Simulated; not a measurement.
Theory: DFT PBE, scalar-relativistic, plane waves, PAW. Settings: cutoff 420 eV, Γ-centred meshes spaced at most about 0.3 Å⁻¹, and about 0.25 Å⁻¹ or finer for metals (2π included), Gaussian smearing. No spin polarisation in the final relaxations.

Each of these unrelaxed guesses is relaxed in cell and atoms within its symmetry. A guess keeps its type if space group and coordination stay and the shape of the cell changes little (axis ratios within about 15 %, angles within 6°); the volume may change.

1. BeTeS

Space group P-6m2 (No. 187). a = 4.290 Å, b = 4.290 Å, c = 4.310 Å, α = 90.00°, β = 90.00°, γ = 120.00°
```
atom  site  symmetry       x       y       z
  Be    1f      -6m2  0.6667  0.3333  0.5000
  Te    1d      -6m2  0.3333  0.6667  0.5000
   S    1a      -6m2  0.0000  0.0000  0.0000
```

2. Sc5Te

Space group P-62m (No. 189). a = 5.805 Å, b = 5.805 Å, c = 5.256 Å, α = 90.00°, β = 90.00°, γ = 120.00°
```json
{"atom": "Sc", "site": "3f", "symmetry": "m2m", "x": "0.0000", "y": "0.6567", "z": "0.0000"}
{"atom": "Sc", "site": "2d", "symmetry": "-6..", "x": "0.3333", "y": "0.6667", "z": "0.5000"}
{"atom": "Te", "site": "1b", "symmetry": "-62m", "x": "0.0000", "y": "0.0000", "z": "0.5000"}
```

3. Lu5N

Space group P6/mmm (No. 191). a = 4.412 Å, b = 4.412 Å, c = 8.282 Å, α = 90.00°, β = 90.00°, γ = 120.00°
```
atom  site  symmetry       x       y       z
  Lu    4h       3m. 0.3333  0.6667  0.8016
  Lu    1a     6/mmm  0.0000  0.0000  0.0000
   N    1b     6/mmm  0.0000  0.0000  0.5000
```

4. Sn3Ge2Se5

Space group R-3m:H (No. 166). a = 4.211 Å, b = 4.211 Å, c = 51.578 Å, α = 90.00°, β = 90.00°, γ = 120.00°
| atom | site | symmetry | x | y | z |
| --- | --- | --- | --- | --- | --- |
| Sn | 3a | -3m | 0.0000 | 0.0000 | 0.0000 |
| Sn | 6c | 3m | 0.3333 | 0.6667 | 0.2667 |
| Ge | 6c | 3m | 0.0000 | 0.0000 | 0.2000 |
| Se | 6c | 3m | 0.0000 | 0.0000 | 0.3000 |
| Se | 6c | 3m | 0.6667 | 0.3333 | 0.2333 |
| Se | 3b | -3m | 0.3333 | 0.6667 | 0.1667 |

Task: Which keep their type?

Result: Guesses 1, 2 and 4 keep their type.

| guess | kept | start group | end group | V start (Å³/atom) | V end | b/a and c/a, end over start | nearest neighbours start | nearest neighbours end |
| --- | --- | --- | --- | --- | --- | --- | --- | --- |
| 1 | yes | P-6m2 | P-6m2 | 22.9 | 20.8 | 1.00, 1.04 | Be 3, S 12, Te 3 | Be 3, S 12, Te 3 |
| 2 | yes | P-62m | P-62m | 25.6 | 23.4 | 1.00, 0.98 | Sc 12, Te 12 | Sc 12, Te 12 |
| 3 | no | P6/mmm | P6/mmm | 23.3 | 25.1 | 1.00, 0.57 | Lu 3/12, N 12 | Lu 2/5, N 2 |
| 4 | yes | R-3m | R-3m | 26.4 | 25.7 | 1.00, 1.01 | Ge 6, Se 6, Sn 6 | Ge 6, Se 6, Sn 6 |

Neighbours count within 15 % of an atom's shortest distance; end groups are read at 0.02 Å (0.05 Å in metals).

Weakly bound directions are ill-defined at this level, which has no dispersion term (BeTeS P-6m2). These runs have no spin–orbit coupling, which can matter for Te. A magnetic state wasn't ruled out in cells without spin, among them Lu5N P6/mmm. Cells relaxed within their symmetry can be saddle points.

In counts of neighbours, a slash parts the counts of unlike sites.

Cost: 4 of the runs behind this (PBE cell relaxation; inputs of 3 to 10 atoms) took 55 s to 5.4 min of wall time each, on 1 to 4 threads of Arm Neoverse V1 or Arm Neoverse V2. Launch command of the longest: `dft run input.yaml --threads 4 --pin off --max-ram 8192MiB --backend cpu --events-out ev --progress --plain --runs-dir out`. The hosts were shared, and the program was a development build.
